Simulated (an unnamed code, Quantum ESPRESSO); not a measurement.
# Work function of Be(0001), 4 layers, one monolayer of B on fcc sites, part 3 of 6

How much energy does it take to lift an electron out of Be(0001), 4 layers, one monolayer of B on fcc sites, and how far do the settings matter?

Quantum ESPRESSO 7.5; plane-wave DFT, PBE, GBRV ultrasoft pseudopotentials; geometry and cross-check by the unnamed code with PAW datasets.

So far. Step 4 (Electrostatic potential): The vacuum is flat to 0.1 meV/Å, so its level is well defined. Inside the slab the curve depends on the local part of the pseudopotentials; only the vacuum level has a meaning of its own. Step 5 (Density by pp.x): The density integrates to 19.000 electrons, as the 19 of the input ask.

### 6. Projected density of states

projwfc.x splits the states by atom and orbital; the spilling says how much the atomic basis misses.

File pdos.in:

```
&projwfc
  prefix = 'scf'
  outdir = './out'
  filpdos = 'pdos'
  Emin = -8.204
  Emax = 3.796
  DeltaE = 0.1
  ngauss = 0
  degauss = 0.01
/
```

On the command line:

```console
OMP_NUM_THREADS=1 mpirun -n 2 projwfc.x -in pdos.in > pdos.out
```

The log of the run:

```text
[banner, memory and clock lines left out]
Program PROJWFC v.7.5 starts

          URL

     ./out/scf.save/

     IMPORTANT: XC functional enforced from input :
     Exchange-correlation= PBE
                           (   1   4   3   4   0   0   0)
     Any further DFT definition will be discarded
     Please, verify this is what you really want

     negative rho (up, down):  7.734E-05 0.000E+00

     Adding external electric field

     Computed dipole along edir(3) :
        Dipole               -0.0016 Ry au,         -0.0039 Debye
        Dipole field         -0.0000 Ry au,

        Potential amp.        0.0023 Ry
        Total length         44.2335 bohr

     Gaussian broadening (read from input): ngauss,degauss=   0    0.010000

     Calling projwave ....

  Problem Sizes
  natomwfc =           24
  nbnd     =           14
  nkstot   =           74
  npwx     =         1676
  nkb      =           64

     Atomic states used for projection
     (read from pseudopotential files):

     state #   1: atom   1 (Be ), wfc  1 (l=0 m= 1)
     state #   2: atom   1 (Be ), wfc  2 (l=0 m= 1)
     state #   3: atom   1 (Be ), wfc  3 (l=1 m= 1)
     state #   4: atom   1 (Be ), wfc  3 (l=1 m= 2)
     state #   5: atom   1 (Be ), wfc  3 (l=1 m= 3)
     state #   6: atom   2 (Be ), wfc  1 (l=0 m= 1)
     state #   7: atom   2 (Be ), wfc  2 (l=0 m= 1)
     state #   8: atom   2 (Be ), wfc  3 (l=1 m= 1)
     state #   9: atom   2 (Be ), wfc  3 (l=1 m= 2)
     state #  10: atom   2 (Be ), wfc  3 (l=1 m= 3)
     state #  11: atom   3 (Be ), wfc  1 (l=0 m= 1)
     state #  12: atom   3 (Be ), wfc  2 (l=0 m= 1)
     state #  13: atom   3 (Be ), wfc  3 (l=1 m= 1)
     state #  14: atom   3 (Be ), wfc  3 (l=1 m= 2)
     state #  15: atom   3 (Be ), wfc  3 (l=1 m= 3)
     state #  16: atom   4 (Be ), wfc  1 (l=0 m= 1)
     state #  17: atom   4 (Be ), wfc  2 (l=0 m= 1)
     state #  18: atom   4 (Be ), wfc  3 (l=1 m= 1)
     state #  19: atom   4 (Be ), wfc  3 (l=1 m= 2)
     state #  20: atom   4 (Be ), wfc  3 (l=1 m= 3)
     state #  21: atom   5 (B  ), wfc  1 (l=0 m= 1)
     state #  22: atom   5 (B  ), wfc  2 (l=1 m= 1)
     state #  23: atom   5 (B  ), wfc  2 (l=1 m= 2)
     state #  24: atom   5 (B  ), wfc  2 (l=1 m= 3)

[... projections of each state ...]
Lowdin Charges:

     Atom #   1: total charge =   3.9749, s =  2.4012,
     Atom #   1: total charge =   3.9749, p =  1.5737, pz=  0.4013, px=  0.5862, py=  0.5862,
     Atom #   2: total charge =   4.0008, s =  2.3312,
     Atom #   2: total charge =   4.0008, p =  1.6696, pz=  0.5563, px=  0.5566, py=  0.5566,
     Atom #   3: total charge =   4.0174, s =  2.3365,
     Atom #   3: total charge =   4.0174, p =  1.6809, pz=  0.5699, px=  0.5555, py=  0.5555,
     Atom #   4: total charge =   3.9784, s =  2.3299,
     Atom #   4: total charge =   3.9784, p =  1.6485, pz=  0.5598, px=  0.5444, py=  0.5444,
     Atom #   5: total charge =   2.9703, s =  0.8964,
     Atom #   5: total charge =   2.9703, p =  2.0739, pz=  0.7599, px=  0.6570, py=  0.6570,
     Spilling Parameter:   0.0031
```

Numbers from this step:

```
spilling of the projection : 0.0031
```

Projected DOS an atom over height of the atomic layer and energy from the Fermi level. Columns are the atomic layers from the bottom up.

Ten even steps from '0' (0.048 states/eV) to '9' (0.578 states/eV), each cell a mean:
```
10014
10113
31128
31226
43328
84314
63202
93315
41213
43438
35635
32225
23226
12324
36657
12212
01101
35544
02212
11134
02211
12200
```
Columns: height of the atomic layer (Å) from 8.3 to 15.3 (not evenly spaced); rows upwards: energy from the Fermi level (eV) from -8 to 1.5.

The atomic orbitals miss 0.3 % of the occupied states; for empty states the projections can miss much more.

### 7. Ground state: open boundaries by the effective screening medium

The effective screening medium with bc1 puts vacuum on both sides and removes the images along the normal. The slab must sit about z = 0, symmetry is kept, and the .esm1 file holds the planar potential.

File esm.in:

```
&control
  prefix = 'esm'
  outdir = './out'
  pseudo_dir = './pseudo'
  calculation = 'scf'
  tprnfor = .true.
/
&system
  ibrav = 0
  nat = 5
  ntyp = 2
  ecutwfc = 40
  ecutrho = 200
  occupations = 'smearing'
  smearing = 'mv'
  degauss = 0.02
  assume_isolated = 'esm'
  esm_bc = 'bc1'
/
&electrons
  conv_thr = 1e-07
  mixing_beta = 0.4
  electron_maxstep = 120
  mixing_mode = 'local-TF'
/
ATOMIC_SPECIES
  Be  9.0122  be_pbe_v1.4.uspp.F.UPF
  B   10.8100  b_pbe_v1.4.uspp.F.UPF
CELL_PARAMETERS angstrom
  2.29000000001942 0.00000000000000 0.00000000000000
  1.14500000000971 1.98319817468318 0.00000000000000
  0.00000000000000 0.00000000000000 24.38264500000000
ATOMIC_POSITIONS crystal
  Be  0.666666666667 0.666666666667 -0.144408749168
  Be  -0.000000000000 -0.000000000000 -0.070823008168
  Be  0.666666666667 0.666666666667 0.002299440707
  Be  -0.000000000000 -0.000000000000 0.078839565701
  B   0.333333333333 0.333333333333 0.144408749168
K_POINTS automatic
  12 12 1 0 0 0
```

On the command line:

```console
OMP_NUM_THREADS=1 mpirun -n 2 pw.x -nk 2 -in esm.in > esm.out
```

The log of the run:

```text
[banner, memory and clock lines left out]
Program PWSCF v.7.5 starts
[citation notice left out]

[...]
Message from routine setup:
[...]
bravais-lattice index     =            0
     lattice parameter (alat)  =       4.3275  a.u.
     unit-cell volume          =     747.2725 (a.u.)^3
     number of atoms/cell      =            5
     number of atomic types    =            2
     number of electrons       =        19.00
     number of Kohn-Sham states=           14
     kinetic-energy cutoff     =      40.0000  Ry
     charge density cutoff     =     200.0000  Ry
     scf convergence threshold =      1.0E-07
     mixing beta               =       0.4000
     number of iterations used =            8  local-TF  mixing
     Exchange-correlation=  SLA  PW   PBX  PBC
                           (   1   4   3   4   0   0   0)

     Effective Screening Medium Method
     Boundary Conditions: Vacuum-Slab-Vacuum
     total charge in unit cell        =   0.0000
     grid points for fit at edges     =        4

[...]
PseudoPot. # 1 for Be read from file:
     ./pseudo/be_pbe_v1.4.uspp.F.UPF
     Pseudo is Ultrasoft, Zval =  4.0
     Generated by new atomic code, or converted to UPF format
     Using radial grid of  769 points,  6 beta functions with:
                l(1) =   0
                l(2) =   0
                l(3) =   0
                l(4) =   1
                l(5) =   1
                l(6) =   2
     Q(r) pseudized with 10 coefficients,  rinner =    1.000   1.000   1.000
                                                       1.000   1.000

     PseudoPot. # 2 for B  read from file:
     ./pseudo/b_pbe_v1.4.uspp.F.UPF
     Pseudo is Ultrasoft + core correction, Zval =  3.0
     Generated by new atomic code, or converted to UPF format
     Using radial grid of  781 points,  4 beta functions with:
                l(1) =   0
                l(2) =   0
                l(3) =   1
                l(4) =   1
     Q(r) pseudized with  8 coefficients,  rinner =    1.100   1.100   1.100

     atomic species   valence    mass     pseudopotential
     Be                4.00     9.01220     Be( 1.00)
     B                 3.00    10.81000     B ( 1.00)

      6 Sym. Ops. (no inversion) found

[...]
number of k points=    19  Marzari-Vanderbilt smearing, width (Ry)=  0.0200
[...]
Dense  grid:    35667 G-vectors     FFT dimensions: (  20,  20, 216)

     Smooth grid:    25427 G-vectors     FFT dimensions: (  18,  18, 192)

     Initial potential from superposition of free atoms

     starting charge      18.9991, renormalised to      19.0000

     negative rho (up, down):  7.650E-05 0.000E+00
     Starting wfcs are   24 randomized atomic wfcs

     Self-consistent Calculation

     iteration #  1     ecut=    40.00 Ry     beta= 0.40
     Davidson diagonalization with overlap
     ethr =  1.00E-02,  avg # of iterations =  3.1

     negative rho (up, down):  1.267E-05 0.000E+00

     total energy              =    -119.13264135 Ry
     estimated scf accuracy    <       0.39179533 Ry

     iteration #  2     ecut=    40.00 Ry     beta= 0.40
[...]
negative rho (up, down):  5.686E-07 0.000E+00

[...]
total energy              =    -119.14217412 Ry
     estimated scf accuracy    <       0.22100998 Ry

     iteration #  3     ecut=    40.00 Ry     beta= 0.40
[...]
negative rho (up, down):  2.435E-08 0.000E+00

[...]
total energy              =    -119.16559428 Ry
     estimated scf accuracy    <       0.01518694 Ry

     iteration #  4     ecut=    40.00 Ry     beta= 0.40
[...]
c_bands:  1 eigenvalues not converged
     c_bands:  2 eigenvalues not converged
     c_bands:  1 eigenvalues not converged
[...]
negative rho (up, down):  1.621E-06 0.000E+00

[...]
total energy              =    -119.19871898 Ry
     estimated scf accuracy    <       0.02344322 Ry

     iteration #  5     ecut=    40.00 Ry     beta= 0.40
[...]
c_bands:  2 eigenvalues not converged
[...]
negative rho (up, down):  3.263E-08 0.000E+00

[...]
total energy              =    -119.19011580 Ry
     estimated scf accuracy    <       0.04038804 Ry

     iteration #  6     ecut=    40.00 Ry     beta= 0.40
[...]
c_bands:  1 eigenvalues not converged
[...]
total energy              =    -119.19083554 Ry
     estimated scf accuracy    <       0.01799959 Ry

[...]
iteration # 19     ecut=    40.00 Ry     beta= 0.40
[...]
c_bands:  1 eigenvalues not converged
[...]
negative rho (up, down):  1.100E-04 0.000E+00

[...]
total energy              =    -119.18677437 Ry
     estimated scf accuracy    <       0.00000128 Ry

     iteration # 20     ecut=    40.00 Ry     beta= 0.40
[...]
c_bands:  1 eigenvalues not converged
[...]
negative rho (up, down):  1.298E-04 0.000E+00

[...]
total energy              =    -119.18680457 Ry
     estimated scf accuracy    <       0.00000087 Ry

     iteration # 21     ecut=    40.00 Ry     beta= 0.40
[...]
negative rho (up, down):  9.448E-05 0.000E+00

[...]
total energy              =    -119.18679771 Ry
     estimated scf accuracy    <       0.00000011 Ry

     iteration # 22     ecut=    40.00 Ry     beta= 0.40
[...]
negative rho (up, down):  7.757E-05 0.000E+00

[...]
End of self-consistent calculation

          k = 0.0000 0.0000 0.0000 (  3291 PWs)   bands (ev):

  -104.9478-104.7294-104.4806-104.4658 -17.7190 -15.2993 -13.7772 -11.7320
    -9.3631  -7.7212  -2.1788  -0.6831  -0.3792   0.4302

          k = 0.0000 0.0962 0.0000 (  3259 PWs)   bands (ev):

  -104.9468-104.7285-104.4794-104.4651 -17.5099 -15.1008 -13.5749 -11.5258
    -9.1449  -7.4878  -2.0542  -0.4436  -0.1250   0.6748

[...]
the Fermi energy is    -5.1693 ev

!    total energy              =    -119.18676400 Ry
     estimated scf accuracy    <       0.00000009 Ry
     smearing contrib. (-TS)   =       0.00051519 Ry
     internal energy E=F+TS    =    -119.18727919 Ry

     The total energy is F=E-TS. E is the sum of the following terms:
     one-electron contribution =    1449.64340314 Ry
     hartree contribution      =    -745.15497649 Ry
     xc contribution           =     -23.02073758 Ry
     ewald contribution        =    -800.65496826 Ry

     convergence has been achieved in  22 iterations

     negative rho (up, down):  7.757E-05 0.000E+00

     Forces acting on atoms (cartesian axes, Ry/au):

     atom    1 type  1   force =     0.00000000    0.00000000   -0.00246324
     atom    2 type  1   force =     0.00000000    0.00000000    0.00130461
     atom    3 type  1   force =    -0.00000000   -0.00000000   -0.00001977
     atom    4 type  1   force =     0.00000000    0.00000000   -0.00010803
     atom    5 type  2   force =     0.00000000    0.00000000    0.00049247

     Total force =     0.002833     Total SCF correction =     0.000499
     SCF correction compared to forces is large: reduce conv_thr to get better values

[...]
```

Numbers from this step:

* free energy: -1621.6185 eV
* Fermi energy: -5.169 eV
* vacuum line at the lower end of the cell, over the Fermi level: 5.148 eV
* vacuum line at the upper end of the cell, over the Fermi level: 5.190 eV

The potential energy, planar mean oscillates, so the rows of the table below give means over windows of 1.81 Å about each position, cut where the curve ends. Its maxima inside the range that stand out by 2 % of the span (Å: eV): -2.6: -1.19, -0.8: -1.52, 1.0: -1.12, 2.7: -2.93. Its minima: -3.5: -7.20, -1.7: -7.56, 0.0: -7.84, 1.9: -8.09, 3.5: -15.8.

Electrostatic potential energy of an electron; zero at the Fermi level. The potential energy, planar mean by z; means over each step:

z (Å), potential energy, planar mean (eV) and a bar from the least value:
```
   -11.29        5.1 ##############################
    -9.47        5.1 ##############################
    -7.66        5.1 ##############################
    -5.85        4.9 #############################
    -4.04       -2.6 #############
    -2.23       -4.9 ########
    -0.42       -5.2 #######
     1.39       -5.1 ########
     3.20       -8.5 
     5.01        3.5 ##########################
     6.82        5.2 ##############################
     8.63        5.2 ##############################
    10.44        5.2 ##############################
```

The vacuum levels are read from the outermost 0.7 Å of the cell on either side.

The run needed 22 iterations to bring the estimated error under 1e-07 Ry; the largest force on any atom, held or free, is 0.06 eV/Å.

The upper level is 5.190 eV against 5.177 eV from the periodic run.

(Part 3 of 6 ends here.)

[Logs are printed without paths, hosts, clocks, repeated set-up lines and the standing remarks that a program may print on its own settings, such as how far it seeks lower states.]

[Hosts, paths, dates, database ids (printed as entryN), source tags and the programs' standing remarks are cut or masked in the printed files.]

[Maps of the electrostatic potential energy from the unnamed code leave out the sawtooth potential of an applied field or a dipole correction, so their vacuum need not be flat; planar profiles and work functions include it.]
